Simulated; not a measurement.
Input (lattice in Å, positions in fractions of it; a bare `kind: paw` takes the build's default datasets)
```yaml
crystal:
  lattice:
    - [1.759635, -0.958581, 5.135601]
    - [0.095498, 1.861905, 5.094756]
    - [-1.592106, -0.972129, 5.079383]
  atoms:
    - { symbol: Yb, position: [0.787299, 0.630739, 0.070156], spin: 1.0 }
    - { symbol: Ga, position: [1.239455, 1.173299, 0.588701] }
    - { symbol: "N", position: [0.989663, 0.870968, 0.313863] }
    - { symbol: "N", position: [0.539358, 0.401423, -0.147895] }
kpoints:
  mp_grid: { grid: [3, 3, 3] }
hamiltonian:
  xc: pbe
  pseudopotentials: { kind: paw }
  hubbard:
    sites: [{ species: Yb, l: f, u_eff: 6.0 }]
    projectors: all-electron-ortho-atomic
scf:
  occupations: { method: fermi_dirac, width: 0.15 }
output:
  forces: true
  stress: true
  eigenvalues: true
magnetization:
  spin_polarized: true
```

Theory: PBE+U, plane waves, PAW datasets (generated soft set 1).

Does this run converge?

Yes, in 65 iterations. It ends with a net moment of 0.83 μB.

The cell is a model and need not be the structure known for this compound. With an open f shell the self-consistent state may not be the lowest one.
